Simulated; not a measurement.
**TaN/BP/HfB2: conductance for both polarities**

Aim: does the conductance of TaN/BP/HfB2 change when the barrier's polarity is reversed? The lower electrode is TaN rock salt(111), the upper one HfB2 AlB2(0001); the barrier is BP zinc blende(111) (whole bilayers). In the first transport cell, after relaxation, the nearest pair of electrode and barrier is Ta–P at 2.54 Å, along the normal, at the lower face and Hf–B at 2.43 Å, along the normal, at the upper one. All share a net of side 3.171 Å, which strains the lower electrode by +1.5 %, the upper one by +0.7 % and the barrier by -1.4 %, against typed lattice constants near PBE's. The first steps treat the bulk electrodes alone.

Main program and level: unnamed code; PBE DFT, plane waves, PAW files, in the first sound run; inputs show where later runs differ.

### Step 1. Starting point

It takes space group R-3m (No. 166, trigonal). The conventional cell has a = 3.171 Å, b = 3.171 Å, c = 7.577 Å, α = 90.00°, β = 90.00°, γ = 120.00°. Nearest to Ta lie 6 N at 2.22 Å. N has 6 Ta at 2.22 Å nearest. Farther neighbours and most contacts between anions are not listed.

### Step 2. The strained electrode, 6 atoms, electrode TaN rock salt(111)

The electrode is held to the junction's net and relaxed along the normal; its spacing is used for the ideal lead layers.

input.yaml

```yaml
crystal:
  lattice:
    - [3.171, 0.0, 0.0]
    - [-1.5855, 2.7461665554, 0.0]
    - [0.0, 0.0, 7.577497386]
  atoms:
    - { symbol: Ta, position: [0.0, 0.0, 0.0] }
    - { symbol: "N", position: [0.3333333333, 0.6666666667, 0.1666666667] }
    - { symbol: Ta, position: [0.6666666667, 0.3333333333, 0.3333333333] }
    - { symbol: "N", position: [0.0, 0.0, 0.5] }
    - { symbol: Ta, position: [0.3333333333, 0.6666666667, 0.6666666667] }
    - { symbol: "N", position: [0.6666666667, 0.3333333333, 0.8333333333] }
kpoints:
  mp_grid: { grid: [12, 12, 4] }
scf:
  occupations: { method: fermi_dirac, width: 0.1 }
  max_iter: 150
hamiltonian:
  xc: pbe
relax:
  f_tol: 0.01
  max_steps: 40
  cell: { fix: [a, b, angles] }
```

The run is started by

```bash
$ dft run input.yaml --threads 4 --pin off --max-ram 12288MiB --backend cpu --events-out ev --progress --plain --runs-dir out
```

Numbers of over 12 decimals in the logs are rounded to 6 here.

What it wrote:

```text
Engine: dft, aarch64-unknown-linux-gnu
Pseudopotentials: kind: paw
Pseudopotential: Ta, paw, valence charge 13, recommended cutoff 420 eV (normal), Ta.paw
Pseudopotential: N, paw, valence charge 5, recommended cutoff 420 eV (normal), N.paw
Functional definition: PBE
  parameter kappa = 0.804
  parameter beta = 0.066725
  exchange = pbe_x(kappa = kappa, mu = beta*pi^2/3)
  correlation = pbe_c(beta = beta)
Crystal: 6 atoms, lattice volume = 65.986 Å³
Basis set: ecut = 420 eV, 1273 PW (Γ), exchange–correlation on 48×48×108 points (8 copies of the dense FFT grid, shifted against one another)
Bands: 33, of which v1, the nominal top of the filled ones, is band 27 counted from 1 (26 counted from 0)
Symmetry: 36 space group operations
Space group: R-3m (ITA 166), of the structure as read, at distance tolerance 4.0e-5 Å
k-points: 69 of 576
Non-local potential: Ta, projectors of the file, l = 0: 3, l = 1: 2, l = 2: 2, l = 3: 1
Non-local potential: N, projectors of the file, l = 0: 2, l = 1: 2, l = 2: 1
PAW form: soft (Blöchl's): semilocal exchange-correlation on the pseudo side does not see the compensation charge
PAW one-centre angular grid: Ta, 590 points (default); XC on 64 Gauss nodes
PAW one-centre angular grid: N, 110 points (default); XC on 64 Gauss nodes
Initial density: superposition of atomic densities (neutral atoms: chi_scale 0, normalization atom), corrected by the library's trained network
Initial wavefunctions: pseudopotential atomic-orbital guess
Functional: x = pbe(κ = 0.804, μ = 0.219515), c = pbe(β = 0.066725)
SCF iter   1: F=—  HF=-30953.762188 eV  |F-HF|=—  |Δ(HF+E_count)|=         —  Δρ=1.82e-3  dr2=7.19e-4  ethr=1.77e-3  ⟨swp⟩=5.4  Hψ=20030  notcnv=0  defer=17
automatic band count: the SCF goes on with 39 bands, as 33 were too few: the levels above may hold too much charge
preconditioner: auto → Kerker (q_TF=auto, 2.639 Å⁻¹)  [metal: Δε(μ)=0.020 eV  Ē_g=10.692 eV  σ=0.100 eV  W_gap=0.05  n_scr=24 (ndim 8)  ℏωp=25.0 eV  f_vac=0.000  D(μ)=2.45/eV (n_scr^D=24)]
SCF iter   2: F=—  HF=-30953.762243 eV  |F-HF|=—  |Δ(HF+E_count)|=   5.46e-5  Δρ=1.08e-3  dr2=2.79e-4  ethr=1.33e-6  ⟨swp⟩=2.0  Hψ=5122  notcnv=0  defer=15
SCF iter   3: F=—  HF=-30953.762597 eV  |F-HF|=—  |Δ(HF+E_count)|=   3.54e-4  Δρ=1.67e-4  dr2=1.51e-5  ethr=5.16e-7  ⟨swp⟩=2.0  Hψ=3458  notcnv=0  defer=15
SCF iter   4: F=—  HF=-30953.762631 eV  |F-HF|=—  |Δ(HF+E_count)|=   3.47e-5  Δρ=7.42e-5  dr2=2.20e-6  ethr=2.80e-8  ⟨swp⟩=2.6  Hψ=3685  notcnv=0  defer=15
iter 5 did not close the SCF: its close was put off for the readings that it lacked (scf_convergence_deferred on its scf_iter line)
SCF iter   5: F=-30953.762632 eV  HF=-30953.762632 eV  |F-HF|=1.25e-8  |Δ(HF+E_count)|=   5.99e-7  Δρ=9.23e-6  dr2=2.91e-8  ethr=4.07e-9  ⟨swp⟩=3.0  Hψ=4957  notcnv=0  defer=15
SCF iter   6: F=-30953.762632 eV  HF=-30953.762632 eV  |F-HF|=2.84e-10  |Δ(HF+E_count)|=   1.61e-8  Δρ=1.19e-6  dr2=4.59e-10  ethr=5.39e-11  ⟨swp⟩=2.1  Hψ=8070  notcnv=0
SCF 1 converged in 6 iterations: F = -30953.762632 eV  dr2 = 4.59e-10
  greatest PAW one-centre occupation: 0.999 electrons in one spin orbital (limit 2), on the Ta atom at site 4 (counted from 0), in its partial waves of l = 0
relax step   1: F+E_penalty+E_count = -30953.76263196 eV  Δ(F+E_penalty+E_count) = +0.000e0 eV  max|allowed force component| = 6.115e-27 eV/Å  Δτ_max = 0.0000 Å  P = -6.403 GPa  Ω = 65.986 Å³  fix = [a, b, alpha, beta, gamma]  reactions: a -7.406, b -7.406 GPa  (6 SCF iters, dr2 threshold 1.00e-7 eV, accepted)
Crystal: 6 atoms, lattice volume = 64.934 Å³
Bands: 39, of which v1, the nominal top of the filled ones, is band 27 counted from 1 (26 counted from 0)
Initial density: handed on by an earlier stage of this run
Initial wavefunctions: those handed on with the density
iter 1 solved again at ethr=1.11e-5 eV; its pass at ethr=3.10e-3 eV (dr2=5.99e-3 eV) is discarded
SCF iter   1: F=—  HF=-30953.773533 eV  |F-HF|=—  |Δ(HF+E_count)|=         —  Δρ=3.24e-3  dr2=6.68e-3  ethr=1.11e-5  ⟨swp⟩=1.6  Hψ=12280  notcnv=0
preconditioner: auto → Kerker (q_TF=auto, 2.646 Å⁻¹)  [metal: Δε(μ)=0.019 eV  Ē_g=10.850 eV  σ=0.100 eV  W_gap=0.05  n_scr=24 (ndim 8)  ℏωp=25.2 eV  f_vac=0.000  D(μ)=2.45/eV (n_scr^D=24)]
SCF iter   2: F=—  HF=-30953.772195 eV  |F-HF|=—  |Δ(HF+E_count)|=   1.34e-3  Δρ=1.59e-3  dr2=1.76e-3  ethr=1.11e-5  ⟨swp⟩=1.7  Hψ=2920  notcnv=0
SCF iter   3: F=—  HF=-30953.771660 eV  |F-HF|=—  |Δ(HF+E_count)|=   5.35e-4  Δρ=2.83e-4  dr2=6.02e-5  ethr=3.26e-6  ⟨swp⟩=2.3  Hψ=3470  notcnv=0
SCF iter   4: F=—  HF=-30953.771689 eV  |F-HF|=—  |Δ(HF+E_count)|=   2.95e-5  Δρ=6.14e-5  dr2=1.46e-6  ethr=1.12e-7  ⟨swp⟩=2.5  Hψ=4158  notcnv=0
iter 5 did not close the SCF: its close was put off for the readings that it lacked (scf_convergence_deferred on its scf_iter line)
SCF iter   5: F=-30953.771689 eV  HF=-30953.771689 eV  |F-HF|=1.77e-9  |Δ(HF+E_count)|=   4.32e-8  Δρ=7.64e-6  dr2=2.09e-8  ethr=2.70e-9  ⟨swp⟩=2.3  Hψ=3729  notcnv=0
SCF iter   6: F=-30953.771689 eV  HF=-30953.771689 eV  |F-HF|=3.06e-10  |Δ(HF+E_count)|=   4.35e-9  Δρ=1.02e-6  dr2=6.66e-10  ethr=3.87e-11  ⟨swp⟩=1.6  Hψ=7409  notcnv=0
SCF 2 converged in 6 iterations: F = -30953.771689 eV  dr2 = 6.66e-10
relax step   2: F+E_penalty+E_count = -30953.77168919 eV  Δ(F+E_penalty+E_count) = -9.057e-3 eV  max|allowed force component| = 9.843e-27 eV/Å  Δτ_max = 0.0000 Å  P = -1.269 GPa  Ω = 64.934 Å³  energy of the carried Pulay correction = +3.189e-3 eV  fix = [a, b, alpha, beta, gamma]  reactions: a -3.264, b -3.264 GPa  (6 SCF iters, dr2 threshold 6.00e-7 eV, accepted)
Crystal: 6 atoms, lattice volume = 65.336 Å³
iter 1 solved again at ethr=1.85e-6 eV; its pass at ethr=3.10e-3 eV (dr2=1.00e-3 eV) is discarded
SCF iter   1: F=—  HF=-30953.773998 eV  |F-HF|=—  |Δ(HF+E_count)|=         —  Δρ=1.26e-3  dr2=1.03e-3  ethr=1.85e-6  ⟨swp⟩=2.4  Hψ=11406  notcnv=0
preconditioner: auto → Kerker (q_TF=auto, 2.643 Å⁻¹)  [metal: Δε(μ)=0.010 eV  Ē_g=10.780 eV  σ=0.100 eV  W_gap=0.02  n_scr=24 (ndim 8)  ℏωp=25.2 eV  f_vac=0.000  D(μ)=2.45/eV (n_scr^D=24)]
SCF iter   2: F=—  HF=-30953.773795 eV  |F-HF|=—  |Δ(HF+E_count)|=   2.03e-4  Δρ=6.04e-4  dr2=2.59e-4  ethr=1.85e-6  ⟨swp⟩=1.8  Hψ=2904  notcnv=0
SCF iter   3: F=—  HF=-30953.773762 eV  |F-HF|=—  |Δ(HF+E_count)|=   3.38e-5  Δρ=1.21e-4  dr2=1.19e-5  ethr=4.80e-7  ⟨swp⟩=2.3  Hψ=3263  notcnv=0
iter 4 did not close the SCF: its close was put off for the readings that it lacked (scf_convergence_deferred on its scf_iter line)
SCF iter   4: F=-30953.773758 eV  HF=-30953.773758 eV  |F-HF|=1.34e-7  |Δ(HF+E_count)|=   3.49e-6  Δρ=2.87e-5  dr2=3.40e-7  ethr=2.20e-8  ⟨swp⟩=2.3  Hψ=3556  notcnv=0
iter 5 did not close the SCF: its close was put off for the readings that it lacked (scf_convergence_deferred on its scf_iter line)
SCF iter   5: F=-30953.773758 eV  HF=-30953.773758 eV  |F-HF|=3.20e-10  |Δ(HF+E_count)|=   1.78e-8  Δρ=3.63e-6  dr2=5.60e-9  ethr=6.29e-10  ⟨swp⟩=2.2  Hψ=3721  notcnv=0
SCF iter   6: F=-30953.773758 eV  HF=-30953.773758 eV  |F-HF|=3.27e-11  |Δ(HF+E_count)|=  8.73e-10  Δρ=4.04e-7  dr2=7.46e-11  ethr=1.04e-11  ⟨swp⟩=1.2  Hψ=6948  notcnv=0
SCF 3 converged in 6 iterations: F = -30953.773758 eV  dr2 = 7.46e-11
relax step   3: F+E_penalty+E_count = -30953.77375814 eV  Δ(F+E_penalty+E_count) = -2.069e-3 eV  max|allowed force component| = 2.831e-26 eV/Å  Δτ_max = 0.0000 Å  P = -3.288 GPa  Ω = 65.336 Å³  energy of the carried Pulay correction = +1.964e-3 eV  fix = [a, b, alpha, beta, gamma]  reactions: a -4.892, b -4.892 GPa  (6 SCF iters, dr2 threshold 6.00e-7 eV, accepted)
[...]
relax step   4: F+E_penalty+E_count = -30953.77379601 eV  Δ(F+E_penalty+E_count) = -3.788e-5 eV  max|allowed force component| = 1.222e-26 eV/Å  Δτ_max = 0.0000 Å  P = -3.232 GPa  Ω = 65.325 Å³  energy of the carried Pulay correction = +1.998e-3 eV  fix = [a, b, alpha, beta, gamma]  reactions: a -4.847, b -4.847 GPa  (6 SCF iters, dr2 threshold 1.61e-8 eV, accepted)
[...]
relax step   5: F+E_penalty+E_count = -30953.77192472 eV  Δ(F+E_penalty+E_count) = +1.871e-3 eV  max|allowed force component| = 1.285e-28 eV/Å  Δτ_max = 0.0000 Å  P = -3.277 GPa  Ω = 65.325 Å³  fix = [a, b, alpha, beta, gamma]  reactions: a -4.873, b -4.873 GPa  stress off target by 8.36e-2 GPa on what of the cell is left free  SCF on the basis re-selected at this cell (its energy is not comparable with the rows above)  (8 SCF iters)
[...]
relax step   6: F+E_penalty+E_count = -30953.77196512 eV  Δ(F+E_penalty+E_count) = -4.040e-5 eV  max|allowed force component| = 7.763e-27 eV/Å  Δτ_max = 0.0000 Å  P = -3.217 GPa  Ω = 65.313 Å³  energy of the carried Pulay correction = +3.722e-5 eV  fix = [a, b, alpha, beta, gamma]  reactions: a -4.825, b -4.825 GPa  (6 SCF iters, dr2 threshold 1.75e-8 eV, accepted)
iter 1 solved again at ethr=4.39e-8 eV; its pass at ethr=3.10e-3 eV (dr2=2.37e-5 eV) is discarded
SCF iter   1: F=—  HF=-30953.771891 eV  |F-HF|=—  |Δ(HF+E_count)|=         —  Δρ=9.56e-7  dr2=1.05e-10  ethr=4.39e-8  ⟨swp⟩=3.3  Hψ=17631  notcnv=0
eigensolver tolerance schedule: the retry pair's looser diagonalisation over-reported the residual by 225133.91 of it (diagonalisation noise at an unbounded share of the residual, at the tolerance the schedule requests for it); recorded, not acted on — ethr = c·dr2/N_el stays at c = 1.0e-1
SCF iter   2: F=—  HF=-30953.771941 eV  |F-HF|=—  |Δ(HF+E_count)|=   4.95e-5  Δρ=6.31e-7  dr2=3.86e-11  ethr=1.00e-12  ⟨swp⟩=3.6  Hψ=6622  notcnv=0
iter 3 did not close the SCF: its close was put off for the readings that it lacked (scf_convergence_deferred on its scf_iter line)
SCF iter   3: F=-30953.771941 eV  HF=-30953.771941 eV  |F-HF|=3.64e-11  |Δ(HF+E_count)|=  4.37e-11  Δρ=3.31e-7  dr2=9.52e-12  ethr=1.00e-12  ⟨swp⟩=1.0  Hψ=2691  notcnv=0
iter 4 did not close the SCF: its close was put off for the readings that it lacked (scf_convergence_deferred on its scf_iter line)
SCF iter   4: F=-30953.771941 eV  HF=-30953.771941 eV  |F-HF|=0.00e0  |Δ(HF+E_count)|=  1.46e-11  Δρ=4.93e-8  dr2=2.73e-13  ethr=1.00e-12  ⟨swp⟩=1.0  Hψ=2691  notcnv=0
iter 5 did not close the SCF: its close was put off for the readings that it lacked (scf_convergence_deferred on its scf_iter line)
SCF iter   5: F=-30953.771941 eV  HF=-30953.771941 eV  |F-HF|=1.46e-11  |Δ(HF+E_count)|=  7.28e-12  Δρ=1.29e-8  dr2=2.93e-14  ethr=1.00e-12  ⟨swp⟩=1.0  Hψ=2691  notcnv=0
iter 6 did not close the SCF: its close was put off for the readings that it lacked (scf_convergence_deferred on its scf_iter line)
SCF iter   6: F=-30953.771941 eV  HF=-30953.771941 eV  |F-HF|=7.28e-12  |Δ(HF+E_count)|=  7.28e-12  Δρ=5.80e-9  dr2=5.15e-15  ethr=1.00e-12  ⟨swp⟩=1.0  Hψ=2691  notcnv=0
SCF iter   7: F=-30953.771941 eV  HF=-30953.771941 eV  |F-HF|=7.28e-12  |Δ(HF+E_count)|=    0.00e0  Δρ=2.27e-9  dr2=8.46e-16  ethr=1.00e-12  ⟨swp⟩=1.0  Hψ=5658  notcnv=0
SCF 7 converged in 7 iterations: F = -30953.771941 eV  dr2 = 8.46e-16
relax step   7: F+E_penalty+E_count = -30953.77194060 eV  Δ(F+E_penalty+E_count) = +2.453e-5 eV  max|allowed force component| = 3.785e-28 eV/Å  Δτ_max = 0.0000 Å  P = -3.217 GPa  Ω = 65.313 Å³  fix = [a, b, alpha, beta, gamma]  reactions: a -4.825, b -4.825 GPa  stress off target by 1.26e-3 GPa on what of the cell is left free  SCF on the basis re-selected at this cell (its energy is not comparable with the rows above)  (7 SCF iters)
basis re-selected at this cell: Δ(F+E_penalty+E_count) = +2.453e-5 eV, ΔP = -0.000 GPa vs the last step (what re-selecting the basis moved, of the pressure what is left beyond the Pulay correction that the steps carried, after the strain that the cell walked since its last selection, with what the two solves' SCF thresholds leave and, on support functions, any second-order correction that the steps lacked; it is no m [...]
SCF converged after 7 iterations
Free energy (F): -30953.771941 eV
Harris-Foulkes:  -30953.771941 eV  (|F-HF|=7.28e-12)
Internal energy: -30953.690749 eV  (E = F + TS)
E sigma→0 (E₀):  -30953.731345 eV
Entropy (-TS):   -0.081192 eV (-13.532 meV/atom)
Fermi energy:    21.153463 eV
--- Per-component energies (eV) ---
  E_band       = -159.139167
  E_kinetic    = 1498.912433
  E_local      = -1797.255476  (includes V_loc(G=0)·N_el)
  E_nonlocal   = 179.036175
  E_hartree    = 601.910573
  E_xc         = -839.174488
  E_vxc        = -846.340556  (∫ρ·V_xc dr)
  E_paw        = -25572.307512  (= ΣΔE_a)
  E_vpaw       = -397.313497  (= ΣTr[D̂ρ^β])
  E_aug_tail   = 0.000607  (compensation charges beyond the density's cutoff)
  E_ewald      = -5024.813061
  E_smearing   = -0.081192  (= −TS)
  E_closure    = 0.000000  (closes the sum)
  Σ components = -30953.771941   (vs F -30953.771941, Δ=0.00e0)
--- Forces (eV/Å), atoms counted from 1 ---
  atom   1  Ta     0.00000000     0.00000000     0.00000000
  atom   2  N      0.00000000     0.00000000     0.00000000
  atom   3  Ta    -0.00000000    -0.00000000     0.00000000
  atom   4  N      0.00000000     0.00000000     0.00000000
  atom   5  Ta    -0.00000000     0.00000000     0.00000000
  atom   6  N      0.00000000     0.00000000     0.00000000
  max |Σ_I F_I| component: 2.55e-28 eV/Å
--- Stress (GPa, compression-positive) ---
       -4.824997       0.000000      -0.000000
        0.000000      -4.824997      -0.000000
       -0.000000      -0.000000      -0.001261
  P = ⅓ Tr σ = -3.2171 GPa (-32.171 kbar)
--- Relaxed structure (5 steps of the walk, 5 accepted, 2 SCFs on fresh bases) ---
  F+E_penalty+E_count = -30953.77194060 eV   max|allowed force component| = 3.785e-28 eV/Å   (the final SCF, on the basis selected at the relaxed cell)
  cell:  # Å, volume = 65.3127 Å³
    - [3.171000, 0, 0]
    - [-1.585500, 2.746167, 0]
    - [0, 0, 7.500228]
  atoms:
    - { symbol: Ta, position: [0, 0, 0] }
    - { symbol: N, position: [0.333333, 0.666667, 0.166667] }
    - { symbol: Ta, position: [0.666667, 0.333333, 0.333333] }
    - { symbol: N, position: [0, 0, 0.500000] }
    - { symbol: Ta, position: [0.333333, 0.666667, 0.666667] }
    - { symbol: N, position: [0.666667, 0.333333, 0.833333] }
```

Run time: 16 s. Hardware: 4 threads of Arm Neoverse V1, shared host; peak memory 0.47 GiB; 60 s of CPU time.

Step by step:

```
step  energy less that of the first step (eV)  largest force component (eV/Å)  pressure (GPa)  volume (Å³)
   1                                   0.0000                          0.0000           -6.40        65.99
   2                                  -0.0091                          0.0000           -1.27        64.93
   3                                  -0.0111                          0.0000           -3.29        65.34
   4                                  -0.0112                          0.0000           -3.23        65.32
  5*                                  -0.0093                          0.0000           -3.28        65.32
   6                                  -0.0093                          0.0000           -3.22        65.31
  7*                                  -0.0093                          0.0000           -3.22        65.31
```

Relaxation steps marked * repeat the geometry before them on a plane-wave basis chosen anew for their cell, so energy and pressure can jump there.

The run keeps the 36 symmetry operations that it works with, so distortions that break them were not tested.

```
conventional cell, symmetrised  before  after  change
                         a (Å)   3.171  3.171  -0.0 %
                         b (Å)   3.171  3.171  -0.0 %
                         c (Å)   7.577  7.500  -1.0 %
              volume (Å³/atom)   11.00  10.89  -1.0 %
```

The relaxed structure:

```xyz
6
Lattice="3.1710 0.0000 0.0000 -1.5855 2.7462 0.0000 0.0000 0.0000 7.5002" Properties=species:S:1:pos:R:3 pbc="T T T"
Ta    0.0000    0.0000    0.0000
N     0.0000    1.8308    1.2500
Ta    1.5855    0.9154    2.5001
N     0.0000    0.0000    3.7501
Ta    0.0000    1.8308    5.0002
N     1.5855    0.9154    6.2502
```

This step gave:

* free energy: -30953.7719 eV
* Fermi energy: 21.15 eV
* pressure: -3.217 GPa

The cell shrank by 1.0 % in volume.

(Part 1 of 6 ends here.)

[Logs are printed without paths, hosts, clocks, repeated set-up lines and the standing remarks that a program may print on its own settings, such as how far it seeks lower states.]

[Hosts, paths, dates, database ids (printed as entryN), source tags and the programs' standing remarks are cut or masked in the printed files.]
